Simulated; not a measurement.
# One structure, 3 elements: PtS2, PtSe2, Te2Pt

Plane-wave DFT with scalar-relativistic PAW potentials, cutoff 420 eV, Γ-centred meshes chosen by cell and gap, Gaussian smearing with energies taken to zero width. Every cell was relaxed (cell and atoms) in a run of its own, within the symmetry of its start. Functional: PBE.

All members share space group Fd-3m and the same sites; only the element on one set of sites changes (S, Se, Te). Members needn't be the stable form of their composition. Energies over the elements, where given, are against the elements' standard states in the same functional (H₂, N₂, O₂ and halogens uncorrected, Hg as a solid). The first member:

Space group Fd-3m:1 (No. 227). a = 7.278 Å, b = 7.278 Å, c = 7.278 Å, α = 90.00°, β = 90.00°, γ = 90.00°
| atom | site | symmetry | x | y | z |
| --- | --- | --- | --- | --- | --- |
| Pt | 8a | -43m | 0.5000 | 0.0000 | 0.5000 |
| S | 16d | .-3m | 0.1250 | 0.6250 | 0.1250 |

Problem. How do size, gap and binding change down the group?

Solution.
| compound | V (Å³/atom) | a (Å) | energy over elements (eV/atom) |
| --- | --- | --- | --- |
| PtS2 | 16.06 | 7.278 | 1.287 |
| PtSe2 | 19.60 | 7.777 | 1.062 |
| Te2Pt | 26.15 | 8.562 | 1.103 |

Over the series the volume grows at each step down the group; all are metallic on the mesh; none is bound against its elements in this structure, and Se comes closest.

Spin-orbit coupling is left out, which matters for the bands of heavy elements.

Time and hardware: 7 timed runs behind this needed 4.2 to 57 s of wall time each (median 25 s), on 1 to 10 threads of various Arm Neoverse and Intel Xeon processors (where recorded). Some hosts were shared with other jobs. The program was a development build.
